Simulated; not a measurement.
**²⁰¹Hg nuclear quadrupole resonance in HgTe under strain**

Cell: a structure deposited in the COD, relaxed with PBE at fixed cell and then changed (z stretched by 2 %, ions relaxed).

```xyz
2
Lattice="0.0000 2.9215 2.9799 2.9215 0.0000 2.9799 2.9215 2.9215 0.0000" Properties=species:S:1:pos:R:3 pbc="T T T"
Hg    0.0000    0.0000    0.0000
Te    2.9215    2.9215    2.9799
```

Atom numbers follow the list; atoms alike are taken as one site, whose name carries the number of the first.

Level of theory: DFT, PBE, plane waves and PAW, scalar-relativistic, 420 eV cutoff, Γ-centred 14×14×14 k-points, Fermi–Dirac smearing 0.05 eV.

²⁰¹Hg: I = 3/2, Q = 387.0 mb (year-2017 value). Static lattice, zero field.

(1) At which frequencies do the ²⁰¹Hg NQR lines lie?

Answers

(1) For I = 3/2 there is one line, ν = (|C_Q|/2)(1 + η²/3)^½.

| site | atoms | V_zz (10²¹ V/m²) | C_Q (MHz) | η | line frequencies (MHz) |
| --- | --- | --- | --- | --- | --- |
| Hg | 1 | 2.13 | 19.9 | 0.00 | 9.97 |

An axis of threefold or higher order runs through Hg, so V_zz lies along it and η is zero.

With no gap above 0.1 eV, as in a metal, the gradients can converge slowly in k. Spin–orbit coupling is left out, which by the program's warning shifts gradients at and beside heavy atoms such as Hg by some per cent, and by up to a factor of two. At this changed cell the PBE pressure is 9 GPa.

Cost: the run behind this (2 atoms in its input) took 15 s of wall time on one thread of Intel Xeon Platinum 8375C (Ice Lake), with a peak memory of 0.63 GiB. Command: `dft run input.yaml --threads 1 --pin off --max-ram 3072MiB --backend cpu --events-out ev --progress --plain --runs-dir out`. The host was shared, and the program was a development build.
